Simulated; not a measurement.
An ordered 8-atom cell of InGaN2 on the zincblende lattice (Pmn2_1): a relaxation of cell and atoms (PBE). The start is a rough guess from atomic radii.

```yaml
crystal:
  lattice:
    - [3.1319992348, 0.0, 0.0]
    - [0.0, 6.2639984696, 0.0]
    - [0.0, 0.0, 4.4293157952]
  atoms:
    - { symbol: Ga, position: [0.0, 0.625, 0.0] }
    - { symbol: "N", position: [0.5, 0.625, 0.75] }
    - { symbol: Ga, position: [0.5, 0.375, 0.5] }
    - { symbol: "N", position: [0.0, 0.375, 0.25] }
    - { symbol: In, position: [0.0, 0.125, 0.0] }
    - { symbol: "N", position: [0.5, 0.125, 0.75] }
    - { symbol: In, position: [0.5, 0.875, 0.5] }
    - { symbol: "N", position: [0.0, 0.875, 0.25] }
kpoints:
  mp_grid: { grid: [8, 4, 6] }
hamiltonian:
  xc: pbe
scf:
  occupations: { method: fermi_dirac, width: 0.02 }
relax:
  f_tol: 0.005
  cell: {}
```

The trajectory has 11 recorded frames, each with positions in Å and forces in eV/Å. Some frames, the last among them, repeat a geometry solved again on a basis re-selected at its cell; pressure is positive in compression.

Step 1: energy 0.0 meV/atom from step 1, largest force component 3.547 eV/Å, pressure +65.66 GPa
```xyz
8
Lattice="3.1320 0.0000 0.0000 0.0000 6.2640 0.0000 0.0000 0.0000 4.4293" Properties=species:S:1:pos:R:3:forces:R:3 pbc="T T T"
Ga    0.0000    3.9150    0.0000    0.0000   -0.2338    0.2417
N     1.5660    3.9150    3.3220    0.0000   -3.5343    2.6131
Ga    1.5660    2.3490    2.2147    0.0000    0.2338    0.2417
N     0.0000    2.3490    1.1073    0.0000    3.5343    2.6131
In    0.0000    0.7830    0.0000    0.0000    0.4126   -0.1746
N     1.5660    0.7830    3.3220    0.0000    3.5470   -2.6803
In    1.5660    5.4810    2.2147    0.0000   -0.4126   -0.1746
N     0.0000    5.4810    1.1073    0.0000   -3.5470   -2.6803
```

Step 2: energy -534.9 meV/atom from step 1, largest force component 0.985 eV/Å, pressure +17.27 GPa
```xyz
8
Lattice="3.2847 0.0000 0.0000 0.0000 6.5656 0.0000 0.0000 0.0000 4.6444" Properties=species:S:1:pos:R:3:forces:R:3 pbc="T T T"
Ga    0.0000    4.0582    0.0028    0.0000    0.0611    0.1417
N     1.6424    4.0262    3.5601    0.0000   -0.8902    0.6220
Ga    1.6424    2.5075    2.3250    0.0000   -0.0611    0.1417
N     0.0000    2.5395    1.2378    0.0000    0.8902    0.6220
In    0.0000    0.8720   -0.0026    0.0000    0.0110    0.2212
N     1.6424    0.8945    3.4064    0.0000    0.8817   -0.9849
In    1.6424    5.6937    2.3197    0.0000   -0.0110    0.2212
N     0.0000    5.6712    1.0841    0.0000   -0.8817   -0.9849
```

Step 3: energy -598.3 meV/atom from step 1, largest force component 0.325 eV/Å, pressure +4.72 GPa
```xyz
8
Lattice="3.3195 0.0000 0.0000 0.0000 6.7558 0.0000 0.0000 0.0000 4.7278" Properties=species:S:1:pos:R:3:forces:R:3 pbc="T T T"
Ga    0.0000    4.1650    0.0110    0.0000    0.0123    0.0838
N     1.6598    4.1109    3.6416    0.0000   -0.3255    0.1707
Ga    1.6598    2.5908    2.3749    0.0000   -0.0123    0.0838
N     0.0000    2.6449    1.2777    0.0000    0.3255    0.1707
In    0.0000    0.9127    0.0133    0.0000   -0.0456    0.0521
N     1.6598    0.9481    3.4257    0.0000    0.2319   -0.3067
In    1.6598    5.8431    2.3772    0.0000    0.0456    0.0521
N     0.0000    5.8077    1.0618    0.0000   -0.2319   -0.3067
```

Step 4: energy -604.2 meV/atom from step 1, largest force component 0.035 eV/Å, pressure -0.85 GPa
```xyz
8
Lattice="3.3767 0.0000 0.0000 0.0000 6.8015 0.0000 0.0000 0.0000 4.7646" Properties=species:S:1:pos:R:3:forces:R:3 pbc="T T T"
Ga    0.0000    4.1893    0.0161    0.0000   -0.0265   -0.0092
N     1.6884    4.1163    3.6893    0.0000    0.0255   -0.0092
Ga    1.6884    2.6122    2.3984    0.0000    0.0265   -0.0092
N     0.0000    2.6852    1.3070    0.0000   -0.0255   -0.0092
In    0.0000    0.9272    0.0059    0.0000    0.0165   -0.0165
N     1.6884    0.9618    3.4356    0.0000   -0.0116    0.0350
In    1.6884    5.8743    2.3882    0.0000   -0.0165   -0.0165
N     0.0000    5.8397    1.0533    0.0000    0.0116    0.0350
```

Step 5: energy -604.7 meV/atom from step 1, largest force component 0.012 eV/Å, pressure +0.07 GPa
```xyz
8
Lattice="3.3613 0.0000 0.0000 0.0000 6.7965 0.0000 0.0000 0.0000 4.7625" Properties=species:S:1:pos:R:3:forces:R:3 pbc="T T T"
Ga    0.0000    4.1837    0.0164    0.0000    0.0118   -0.0040
N     1.6807    4.1142    3.6863    0.0000    0.0067   -0.0011
Ga    1.6807    2.6128    2.3977    0.0000   -0.0118   -0.0040
N     0.0000    2.6823    1.3050    0.0000   -0.0067   -0.0011
In    0.0000    0.9269    0.0078    0.0000   -0.0083   -0.0051
N     1.6807    0.9620    3.4332    0.0000   -0.0053    0.0102
In    1.6807    5.8696    2.3891    0.0000    0.0083   -0.0051
N     0.0000    5.8345    1.0519    0.0000    0.0053    0.0102
```

Step 6: energy -604.7 meV/atom from step 1, largest force component 0.002 eV/Å, pressure 0.00 GPa
```xyz
8
Lattice="3.3621 0.0000 0.0000 0.0000 6.7978 0.0000 0.0000 0.0000 4.7627" Properties=species:S:1:pos:R:3:forces:R:3 pbc="T T T"
Ga    0.0000    4.1854    0.0162    0.0000   -0.0015   -0.0015
N     1.6810    4.1156    3.6858    0.0000    0.0011    0.0010
Ga    1.6810    2.6123    2.3975    0.0000    0.0015   -0.0015
N     0.0000    2.6821    1.3045    0.0000   -0.0011    0.0010
In    0.0000    0.9262    0.0077    0.0000    0.0010    0.0004
N     1.6810    0.9620    3.4343    0.0000   -0.0020    0.0001
In    1.6810    5.8716    2.3890    0.0000   -0.0010    0.0004
N     0.0000    5.8358    1.0530    0.0000    0.0020    0.0001
```

Step 7: energy -625.8 meV/atom from step 1, largest force component 0.017 eV/Å, pressure +1.79 GPa
```xyz
8
Lattice="3.3621 0.0000 0.0000 0.0000 6.7978 0.0000 0.0000 0.0000 4.7627" Properties=species:S:1:pos:R:3:forces:R:3 pbc="T T T"
Ga    0.0000    4.1854    0.0162    0.0000   -0.0019   -0.0047
N     1.6810    4.1156    3.6858    0.0000    0.0103   -0.0035
Ga    1.6810    2.6123    2.3975    0.0000    0.0019   -0.0047
N     0.0000    2.6821    1.3045    0.0000   -0.0103   -0.0035
In    0.0000    0.9262    0.0077    0.0000    0.0029    0.0008
N     1.6810    0.9620    3.4343    0.0000   -0.0168    0.0074
In    1.6810    5.8716    2.3890    0.0000   -0.0029    0.0008
N     0.0000    5.8358    1.0530    0.0000    0.0168    0.0074
```

Step 8: energy -626.3 meV/atom from step 1, largest force component 0.014 eV/Å, pressure +0.11 GPa
```xyz
8
Lattice="3.3747 0.0000 0.0000 0.0000 6.8245 0.0000 0.0000 0.0000 4.7805" Properties=species:S:1:pos:R:3:forces:R:3 pbc="T T T"
Ga    0.0000    4.2027    0.0168    0.0000    0.0059    0.0141
N     1.6873    4.1336    3.6985    0.0000   -0.0102   -0.0043
Ga    1.6873    2.6219    2.4070    0.0000   -0.0059    0.0141
N     0.0000    2.6909    1.3083    0.0000    0.0102   -0.0043
In    0.0000    0.9298    0.0068    0.0000   -0.0099   -0.0091
N     1.6873    0.9644    3.4486    0.0000    0.0082   -0.0007
In    1.6873    5.8947    2.3971    0.0000    0.0099   -0.0091
N     0.0000    5.8601    1.0584    0.0000   -0.0082   -0.0007
```

Step 9: energy -626.3 meV/atom from step 1, largest force component 0.009 eV/Å, pressure -0.01 GPa
```xyz
8
Lattice="3.3767 0.0000 0.0000 0.0000 6.8270 0.0000 0.0000 0.0000 4.7801" Properties=species:S:1:pos:R:3:forces:R:3 pbc="T T T"
Ga    0.0000    4.2043    0.0169    0.0000    0.0020    0.0092
N     1.6884    4.1346    3.6981    0.0000    0.0003   -0.0022
Ga    1.6884    2.6227    2.4069    0.0000   -0.0020    0.0092
N     0.0000    2.6924    1.3081    0.0000   -0.0003   -0.0022
In    0.0000    0.9299    0.0065    0.0000   -0.0047   -0.0042
N     1.6884    0.9650    3.4486    0.0000    0.0023   -0.0029
In    1.6884    5.8971    2.3965    0.0000    0.0047   -0.0042
N     0.0000    5.8620    1.0586    0.0000   -0.0023   -0.0029
```

Step 10: energy -626.3 meV/atom from step 1, largest force component 0.001 eV/Å, pressure 0.00 GPa
```xyz
8
Lattice="3.3768 0.0000 0.0000 0.0000 6.8264 0.0000 0.0000 0.0000 4.7803" Properties=species:S:1:pos:R:3:forces:R:3 pbc="T T T"
Ga    0.0000    4.2039    0.0174    0.0000   -0.0008    0.0015
N     1.6884    4.1346    3.6984    0.0000    0.0003   -0.0012
Ga    1.6884    2.6225    2.4076    0.0000    0.0008    0.0015
N     0.0000    2.6918    1.3083    0.0000   -0.0003   -0.0012
In    0.0000    0.9294    0.0060    0.0000    0.0004   -0.0004
N     1.6884    0.9650    3.4486    0.0000   -0.0002    0.0001
In    1.6884    5.8970    2.3962    0.0000   -0.0004   -0.0004
N     0.0000    5.8614    1.0584    0.0000    0.0002    0.0001
```

Step 11: energy -626.8 meV/atom from step 1, largest force component 0.001 eV/Å, pressure 0.00 GPa
```xyz
8
Lattice="3.3768 0.0000 0.0000 0.0000 6.8264 0.0000 0.0000 0.0000 4.7803" Properties=species:S:1:pos:R:3:forces:R:3 pbc="T T T"
Ga    0.0000    4.2039    0.0174    0.0000   -0.0007    0.0014
N     1.6884    4.1346    3.6984    0.0000    0.0003   -0.0010
Ga    1.6884    2.6225    2.4076    0.0000    0.0007    0.0014
N     0.0000    2.6918    1.3083    0.0000   -0.0003   -0.0010
In    0.0000    0.9294    0.0060    0.0000    0.0005   -0.0004
N     1.6884    0.9650    3.4486    0.0000   -0.0002    0.0000
In    1.6884    5.8970    2.3962    0.0000   -0.0005   -0.0004
N     0.0000    5.8614    1.0584    0.0000    0.0002    0.0000
```

The walk took 9 steps, besides SCFs solved again on a fresh basis, and changed the volume by +26.8 %. The last SCF, on a fresh basis, lies 627 meV an atom below the first. Final cell: it is orthorhombic, Pmn2_1 (No. 31); a = 3.377 Å, b = 6.826 Å, c = 4.780 Å in the conventional setting, 13.77 Å³ an atom. Ga is surrounded by 4 N at 1.96–2.02 Å; N is surrounded by 3 Ga at 1.99–2.02 Å and 1 In at 2.19 Å; In is surrounded by 4 N at 2.15–2.19 Å; N is surrounded by 1 Ga at 1.96 Å and 3 In at 2.15–2.17 Å.

Command: `dft run input.yaml --threads 4 --pin off --max-ram 6451MiB --backend cpu --events-out ev --progress --plain --runs-dir out`. Wall time 56 s on 4 threads of Arm Neoverse V2, with other jobs on the host; peak host memory 0.56 GiB.

The structure was generated, not taken from experiment, and needn't be the ground state; spin polarisation is off.
